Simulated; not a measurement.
**Charge transition levels of O started in the widest void in rocksalt MgS**

Supercell of 65 atoms (a = 10.364 Å, b = 10.364 Å, c = 10.364 Å, α = 90.00°, β = 90.00°, γ = 90.00°), the single k point (¼, ¼, ¼) without its symmetry partners, the program with PAW and plane waves, without spin–orbit coupling. Each charge state was relaxed with PBEsol; other functionals are single points on PBEsol atoms; where several starts ran, each row takes the lowest. The valence top and gap of the host come from its small cell on a dense mesh, with the band extrema sought between the mesh points, lined up by the mean potential. Energies hold the monopole and alignment terms (assumed dielectric constant 10) and put the Fermi level at the host's valence top.

PBEsol (host gap 2.73 eV):

```
charge  energy less that of q = +1 (eV)  moment (μB)  nearest atoms to the placed atom or the middle of the vacant sites (Å)
   +1*                            0.000          1.0                       S 1.65, Mg 2.10, Mg 2.13, Mg 2.17, S 3.02, S 3.04
     0                           -0.325  0 (no spin)                       S 1.68, Mg 2.08, Mg 2.09, Mg 2.10, S 3.00, S 3.00
    −1                            2.482          1.0                       Mg 1.95, Mg 1.96, Mg 1.96, S 2.14, S 2.85, S 2.85
    −2                            4.331  0 (no spin)                      Mg 1.96, Mg 1.97, Mg 1.97, Mg 1.97, S 2.66, S 2.67
```

Problem. Where do the PBEsol transition levels lie? A level (q/q′) is [E(q′) − E(q)]/(q − q′).

Solution. Among the charges computed, from the valence top: (+1/0) at -0.33 eV (with a starred state), below the gap; (0/−2) at 2.33 eV. The state −1 is never the lowest among those computed.

Problem. With a host gap of 3.83 eV, estimate where HSE06 puts the levels of the charges 0, −1, −2.

Solution. Among the charges computed, from the valence top: (0/−2) at 2.99 eV. The state −1 is never the lowest among those computed.

HSE06 (host gap 3.83 eV):

```tsv
charge	energy less that of q = 0 (eV)	moment (μB)	nearest atoms to the placed atom or the middle of the vacant sites (Å)
0	0.000	0 (no spin)	S 1.68, Mg 2.08, Mg 2.09, Mg 2.10, S 3.00, S 3.00
−1	3.511	1.0	Mg 1.95, Mg 1.96, Mg 1.96, S 2.14, S 2.85, S 2.85
−2	5.974	0 (no spin)	Mg 1.96, Mg 1.97, Mg 1.97, Mg 1.97, S 2.66, S 2.67
```

Problem. By HSE06 the formation energies against the elements at the valence top are -0.57 eV (q = 0), 2.95 eV (q = −1), 5.41 eV (q = −2). Which of these states is stable with the Fermi level 0.96 eV above the valence top?

Solution. E(q) + q·E_F gives -0.57 eV (q = 0), 1.99 eV (q = −1), 3.49 eV (q = −2), so q = 0 (charges beyond the list could lie lower).

* the charge sits partly or wholly in a band of the host, so this cell can't place a level with this state, and a match or miss with it says little.

A level within a few tenths of an eV of an edge may be shallow, or near the edge only because that functional's gap is too small. A cell of this size at one k point can't place a shallow carrier.

Each state relaxed from few starts and may have missed a lower structure; the structure can change with the charge, also beyond the atoms listed.

By PBEsol the host's top filled band at this k point lies 0.10 eV below the valence top and its lowest empty band 0.58 eV above the conduction edge. A charge in those bands shifts the levels by as much, and the point-charge term doesn't apply to it.

A level outside the gap means that one of its two charge states isn't stable for a Fermi level in the gap, in this cell.

Neutral oxygen doesn't sit in the void as a separate atom but binds to a lattice sulfide. The S–O distance of 1.68 Å fits a single bond, so the pair is best read as SO²⁻, a valence analogue of peroxide. Added electrons probably enter its S–O σ* orbital. The first leaves a stretched, half-broken bond at 2.14 Å with one unpaired spin, and the second opens the contact to 2.66 Å, leaving essentially an oxide ion held by Mg.

The energy gained through this bond breaking and the stronger Mg–O attraction outweighs the repulsion between the two added electrons, which explains why −1 is skipped: negative-U behaviour. Both functionals put (0/−2) high in the gap, so the interstitial acts as a deep two-electron trap in fairly electron-rich material, not as a source of holes.

The negative neutral formation energy reflects how readily oxygen oxidises sulfide; it doesn't show that interstitials would form in preference to oxygen on sulfur sites or to separate MgO.

Run times: 19 timed runs behind this (inputs of 2 to 65 atoms) took 0.8 s to 6.3 min of wall time each (median 13 s), on 2 to 8 threads of Arm Neoverse V2 (where recorded), plus one NVIDIA GB200 or GB300 GPU for 11 of the runs. Among them: PBEsol relaxation (3 runs, 65 atoms), 5.2 to 30 s each on one NVIDIA GB200 or GB300 GPU, with 8 threads; PBEsol single point (6 runs, 2 to 64 atoms), 0.8 to 28 s each on 2 to 8 threads, plus one NVIDIA GB300 GPU for 2 of the runs; HSE06 single point (9 runs, 2 to 65 atoms), 3.9 s to 6.3 min each on 2 to 8 threads, plus one NVIDIA GB200 or GB300 GPU for 5 of the runs. The times give a sense of scale, and aren't a controlled comparison. Some machines were shared, so the times are rough. The program was a development build.
